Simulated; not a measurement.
# ZrGeS: a short molecular-dynamics run

What does ZrGeS do over 20 steps of 1 fs at constant energy, with velocities drawn for 300 K? The cell is a distorted structure of 6 atoms, taken as it stands, without a relaxation.

Method: DFT PBE, plane waves, PAW, scalar-relativistic, no spin polarisation.

## Step 1: The structure to begin with

The cell holds 6 atoms (Ge2S2Zr2): a = 3.617 Å, b = 3.727 Å, c = 8.145 Å, α = 90.15°, β = 90.99°, γ = 89.87°.

Coordinates:

```
Zr S Ge
1.0
     3.61648    0.00420   -0.03151
     0.00420    3.72732   -0.00482
    -0.06968   -0.01066    8.14459
Zr S Ge
2 2 2
Direct
  0.00712 0.51723 0.28115
  0.47664 0.00487 0.72438
  0.01587 0.51565 0.62799
  0.45332 0.99231 0.38842
  0.00062 0.99644 0.99944
  0.52228 0.48565 0.99939
```

## Step 2: Molecular dynamics

File input.yaml:

```yaml
crystal:
  lattice:
    - [3.616478, 0.004204, -0.031508]
    - [0.004204, 3.727316, -0.004822]
    - [-0.06968, -0.010665, 8.144594]
  atoms:
    - { symbol: Zr, position: [0.007122, 0.517225, 0.281147] }
    - { symbol: Zr, position: [0.476641, 0.004865, 0.724381] }
    - { symbol: S, position: [0.015865, 0.515652, 0.627992] }
    - { symbol: S, position: [0.453316, 0.992311, 0.388423] }
    - { symbol: Ge, position: [0.000624, 0.996436, 0.999438] }
    - { symbol: Ge, position: [0.522276, 0.485651, 0.999387] }
kpoints:
  mp_grid: { grid: [4, 4, 2] }
magnetization:
  spin_polarized: false
scf:
  occupations: { method: fermi_dirac, width: 0.1 }
hamiltonian:
  pseudopotentials: { kind: paw }
  xc: pbe
basis:
  ecutwfc: 420
md:
  timestep: 1.0
  n_steps: 20
  ensemble: nve
  temperature: 300.0
  initial_velocities: maxwell_boltzmann
  seed: 946943
```

The run is started by

```console
> dft run input.yaml --threads 2 --pin off --max-ram 2560MiB --backend cpu --events-out ev --progress --plain --runs-dir out
```

Output, cut to the lines that bear on the results:

```text
Warning: md: disabling space-group detection — thermal motion breaks the input geometry's symmetry, so no spatial operation reduces the k-mesh or symmetrises the density; time reversal is kept, so that k and −k are solved as one point where they differ and the mesh holds both, and exact [...]
Warning: RAYON_NUM_THREADS=2 ignored (pool sized by the plan → 2); use --threads N
[...]
Pseudopotentials: kind: paw
Pseudopotential: Zr, paw, valence charge 12, recommended cutoff 420 eV (normal), Zr.paw
Pseudopotential: S, paw, valence charge 6, recommended cutoff 420 eV (normal), S.paw
Pseudopotential: Ge, paw, valence charge 14, recommended cutoff 420 eV (normal), Ge.paw
Functional definition: PBE
[...]
Crystal: 6 atoms, lattice volume = 109.779 Å³
Basis set: ecut = 420 eV, 2135 PW (Γ), exchange–correlation on 50×50×120 points (8 copies of the dense FFT grid, shifted against one another)
Bands: 39, of which v1, the nominal top of the filled ones, is band 32 counted from 1 (31 counted from 0)
Symmetry: 1 space group operations
k-points: 20 of 32 (time reversal used)
[...]
SCF iter   1: F=—  HF=-18768.398999 eV  |F-HF|=—  |Δ(HF+E_count)|=         —  Δρ=3.81e-3  dr2=1.31e-2  ethr=1.77e-3  ⟨swp⟩=5.9  Hψ=3254  notcnv=0
[...]
md step     0: t =     0.00 fs  T =   300.0 K  F+E_penalty+E_count = -18768.40248246 eV  E_kin = 0.193890 eV  conserved = -18768.20859246 eV  (9 SCF iters)
[...]
md step     4: t =     4.00 fs  T =   331.2 K  F+E_penalty+E_count = -18768.42265752 eV  E_kin = 0.214052 eV  conserved = -18768.20860572 eV  (7 SCF iters)
[...]
md step     5: t =     5.00 fs  T =   340.6 K  F+E_penalty+E_count = -18768.42872356 eV  E_kin = 0.220114 eV  conserved = -18768.20860987 eV  (2 SCF iters)
SCF iter   1: F=—  HF=-18768.435069 eV  |F-HF|=—  |Δ(HF+E_count)|=         —  Δρ=3.18e-6  dr2=8.68e-9  ethr=9.37e-11  ⟨swp⟩=2.0  Hψ=1505  notcnv=0
```

## Step 3: More of the same log

The log, continued, cut to the lines that bear on the results:

```text
[...]
SCF iter   2: F=-18768.435069 eV  HF=-18768.435069 eV  |F-HF|=3.06e-10  |Δ(HF+E_count)|=  2.22e-10  Δρ=1.68e-6  dr2=1.91e-9  ethr=9.37e-12  ⟨swp⟩=3.0  Hψ=2522  notcnv=0
[...]
md step     6: t =     6.00 fs  T =   350.4 K  F+E_penalty+E_count = -18768.43506922 eV  E_kin = 0.226455 eV  conserved = -18768.20861426 eV  (2 SCF iters)
[...]
md step     9: t =     9.00 fs  T =   381.3 K  F+E_penalty+E_count = -18768.45504964 eV  E_kin = 0.246421 eV  conserved = -18768.20862839 eV  (2 SCF iters)
[...]
md step    12: t =    12.00 fs  T =   411.8 K  F+E_penalty+E_count = -18768.47481815 eV  E_kin = 0.266176 eV  conserved = -18768.20864263 eV  (2 SCF iters)
[...]
md step    15: t =    15.00 fs  T =   438.8 K  F+E_penalty+E_count = -18768.49227484 eV  E_kin = 0.283619 eV  conserved = -18768.20865552 eV  (2 SCF iters)
[...]
md step    20: t =    20.00 fs  T =   468.1 K  F+E_penalty+E_count = -18768.51118514 eV  E_kin = 0.302515 eV  conserved = -18768.20867033 eV  (6 SCF iters)
SCF converged after 6 iterations
Free energy (F): -18768.511185 eV
[...]
E sigma→0 (E₀):  -18768.498132 eV
Entropy (-TS):   -0.026107 eV (-4.351 meV/atom)
Fermi energy:    12.884232 eV
[...]
--- Forces (eV/Å), atoms counted from 1 ---
  atom   1  Zr    -0.61163822    -0.39202897    -0.14234116
  atom   2  Zr     0.03819678    -0.11862108    -0.11539025
  atom   3  S      0.03956994    -0.18663817     0.52690081
  atom   4  S      0.90707144     0.35196211    -0.28853918
  atom   5  Ge    -0.26348261    -0.30530336    -0.06009879
  atom   6  Ge    -0.10971251     0.65062943     0.07947275
[...]
--- MD trajectory: 20 steps, t = 0.0 → 20.0 fs ---
  final state: T = 468.1 K   F+E_penalty+E_count = -18768.51118514 eV   E_kin = 0.302515 eV
  conserved energy: peak-to-peak 7.787e-5 eV (1.298e-5 eV/atom) over 20.0 fs
```

It took 64 s on 2 threads of Arm Neoverse V1, shared host; peak memory 0.42 GiB.

## Step 4: What the atoms did

The trajectory, step by step (energies from step 0); msd is the mean square displacement from the start, the centre of mass held:

| time (fs) | T (K) | potential energy change (meV/atom) | total energy change (meV/atom) | msd S (Å²) | msd Ge (Å²) | msd Zr (Å²) |
| --- | --- | --- | --- | --- | --- | --- |
| 0.0 | 300 | 0.0 | 0.00 | 0.000 | 0.000 | 0.000 |
| 1.0 | 307 | -0.7 | 0.00 | 0.000 | 0.000 | 0.000 |
| 2.0 | 314 | -1.5 | 0.00 | 0.000 | 0.000 | 0.000 |
| 3.0 | 322 | -2.4 | 0.00 | 0.000 | 0.000 | 0.000 |
| 4.0 | 331 | -3.4 | 0.00 | 0.001 | 0.000 | 0.000 |
| 5.0 | 341 | -4.4 | 0.00 | 0.001 | 0.000 | 0.000 |
| 6.0 | 350 | -5.4 | 0.00 | 0.001 | 0.000 | 0.000 |
| 7.0 | 361 | -6.5 | 0.00 | 0.002 | 0.000 | 0.000 |
| 8.0 | 371 | -7.6 | -0.01 | 0.002 | 0.001 | 0.000 |
| 9.0 | 381 | -8.8 | -0.01 | 0.003 | 0.001 | 0.000 |
| 10.0 | 392 | -9.9 | -0.01 | 0.004 | 0.001 | 0.000 |
| 11.0 | 402 | -11.0 | -0.01 | 0.005 | 0.001 | 0.000 |
| 12.0 | 412 | -12.1 | -0.01 | 0.006 | 0.001 | 0.000 |
| 13.0 | 421 | -13.1 | -0.01 | 0.007 | 0.002 | 0.000 |
| 14.0 | 430 | -14.1 | -0.01 | 0.008 | 0.002 | 0.000 |
| 15.0 | 439 | -15.0 | -0.01 | 0.009 | 0.002 | 0.001 |
| 16.0 | 447 | -15.8 | -0.01 | 0.010 | 0.002 | 0.001 |
| 17.0 | 453 | -16.5 | -0.01 | 0.012 | 0.003 | 0.001 |
| 18.0 | 459 | -17.2 | -0.01 | 0.013 | 0.003 | 0.001 |
| 19.0 | 464 | -17.7 | -0.01 | 0.015 | 0.003 | 0.001 |
| 20.0 | 468 | -18.1 | -0.01 | 0.017 | 0.004 | 0.001 |

time (fs), T (K) and a bar:
```
      0.0        300 
      1.0        307 #
      2.0        314 ###
      3.0        322 ####
      4.0        331 ######
      5.0        341 #######
      6.0        350 #########
      7.0        361 ###########
      8.0        371 #############
      9.0        381 ###############
     10.0        392 ################
     11.0        402 ##################
     12.0        412 ####################
     13.0        421 ######################
     14.0        430 #######################
     15.0        439 #########################
     16.0        447 ##########################
     17.0        453 ###########################
     18.0        459 ############################
     19.0        464 #############################
     20.0        468 ##############################
```

## Step 5: Frames from the trajectory

Extended XYZ, with forces in eV/Å:

```xyz
6
Lattice="3.616 0.004 -0.032 0.004 3.727 -0.005 -0.070 -0.011 8.145" Properties=species:S:1:pos:R:3:forces:R:3 pbc="T T T" time_fs=2.0 T=314 dE=-0.0092
Zr    0.009    1.925    2.285   -0.699   -0.607   -0.354
Zr    1.676    0.012    5.886    0.768    0.013    0.424
S     0.004    1.916    5.102   -0.971   -0.381   -0.218
S     1.610    3.696    3.145    1.253    0.636   -0.277
Ge   -0.058    3.707    8.139    0.156   -0.083    0.238
Ge    1.819    1.798    8.121   -0.507    0.421    0.187
6
Lattice="3.616 0.004 -0.032 0.004 3.727 -0.005 -0.070 -0.011 8.145" Properties=species:S:1:pos:R:3:forces:R:3 pbc="T T T" time_fs=5.0 T=341 dE=-0.0262
Zr    0.010    1.926    2.283   -0.732   -0.611   -0.340
Zr    1.680    0.012    5.889    0.655   -0.010    0.338
S    -0.015    1.915    5.087   -0.832   -0.365   -0.084
S     1.603    3.697    3.145    1.267    0.639   -0.277
Ge   -0.049    3.711    8.146    0.092   -0.126    0.192
Ge    1.816    1.793    8.121   -0.450    0.472    0.171
6
Lattice="3.616 0.004 -0.032 0.004 3.727 -0.005 -0.070 -0.011 8.145" Properties=species:S:1:pos:R:3:forces:R:3 pbc="T T T" time_fs=8.0 T=371 dE=-0.0458
Zr    0.010    1.926    2.280   -0.744   -0.597   -0.317
Zr    1.685    0.012    5.893    0.534   -0.035    0.246
S    -0.036    1.914    5.071   -0.677   -0.340    0.051
S     1.599    3.699    3.145    1.250    0.620   -0.278
Ge   -0.040    3.716    8.152    0.025   -0.167    0.144
Ge    1.812    1.788    8.121   -0.388    0.518    0.154
6
Lattice="3.616 0.004 -0.032 0.004 3.727 -0.005 -0.070 -0.011 8.145" Properties=species:S:1:pos:R:3:forces:R:3 pbc="T T T" time_fs=10.0 T=392 dE=-0.0593
Zr    0.009    1.925    2.277   -0.741   -0.578   -0.297
Zr    1.689    0.012    5.895    0.451   -0.052    0.183
S    -0.052    1.912    5.061   -0.566   -0.319    0.140
S     1.599    3.702    3.144    1.222    0.595   -0.279
Ge   -0.035    3.719    8.157   -0.021   -0.192    0.111
Ge    1.810    1.785    8.122   -0.344    0.546    0.142
6
Lattice="3.616 0.004 -0.032 0.004 3.727 -0.005 -0.070 -0.011 8.145" Properties=species:S:1:pos:R:3:forces:R:3 pbc="T T T" time_fs=12.0 T=412 dE=-0.0723
Zr    0.008    1.925    2.275   -0.729   -0.552   -0.273
Zr    1.693    0.012    5.897    0.367   -0.067    0.120
S    -0.068    1.911    5.051   -0.450   -0.296    0.226
S     1.600    3.705    3.143    1.180    0.561   -0.281
Ge   -0.029    3.721    8.161   -0.069   -0.217    0.078
Ge    1.807    1.783    8.122   -0.299    0.571    0.130
6
Lattice="3.616 0.004 -0.032 0.004 3.727 -0.005 -0.070 -0.011 8.145" Properties=species:S:1:pos:R:3:forces:R:3 pbc="T T T" time_fs=15.0 T=439 dE=-0.0898
Zr    0.006    1.923    2.271   -0.698   -0.501   -0.230
Zr    1.699    0.011    5.901    0.242   -0.089    0.027
S    -0.093    1.907    5.037   -0.270   -0.258    0.349
S     1.604    3.712    3.141    1.096    0.494   -0.284
Ge   -0.020    3.725    8.168   -0.141   -0.252    0.027
Ge    1.802    1.780    8.123   -0.229    0.605    0.111
6
Lattice="3.616 0.004 -0.032 0.004 3.727 -0.005 -0.070 -0.011 8.145" Properties=species:S:1:pos:R:3:forces:R:3 pbc="T T T" time_fs=18.0 T=459 dE=-0.1030
Zr    0.004    1.921    2.267   -0.650   -0.438   -0.179
Zr    1.705    0.011    5.904    0.118   -0.108   -0.061
S    -0.118    1.903    5.023   -0.085   -0.216    0.460
S     1.611    3.719    3.138    0.989    0.413   -0.287
Ge   -0.012    3.729    8.175   -0.215   -0.285   -0.025
Ge    1.797    1.777    8.124   -0.158    0.634    0.092
6
Lattice="3.616 0.004 -0.032 0.004 3.727 -0.005 -0.070 -0.011 8.145" Properties=species:S:1:pos:R:3:forces:R:3 pbc="T T T" time_fs=20.0 T=468 dE=-0.1087
Zr    0.002    1.920    2.264   -0.612   -0.392   -0.142
Zr    1.709    0.011    5.907    0.038   -0.119   -0.115
S    -0.136    1.900    5.015    0.040   -0.187    0.527
S     1.617    3.725    3.135    0.907    0.352   -0.289
Ge   -0.006    3.731    8.179   -0.263   -0.305   -0.060
Ge    1.793    1.776    8.124   -0.110    0.651    0.079
```

## Step 6: Results

| quantity | value |
| --- | --- |
| length | 20 steps of 1 fs |
| temperature, first and last step | 300 and 468 K |
| temperature, second half | mean 435 K, from 392 to 468 K |
| potential energy, second half | -15 meV/atom from the start |
| largest change of the total energy | 0.01 meV/atom |
| mean square displacement, second half | S 0.009, Ge 0.002, Zr 0.001 Å² |

In words: The temperature starts at 300 K and averages 435 K in the second half, where it still rises, from 392 to 468 K; the start was no minimum (force components up to 1.2 eV/Å), and the potential energy that it sheds (15 meV/atom) turns into motion. The total energy strays from its start by at most 0.01 meV/atom, under 0.1 % of the mean kinetic energy, so a step of 1 fs is short enough over this time. No atom gets farther than 0.18 Å from its start, with the drift of the whole removed, against a typical distance of 2.5 Å between sites at the start. Averages from a run of 20 fs with 6 atoms are rough.
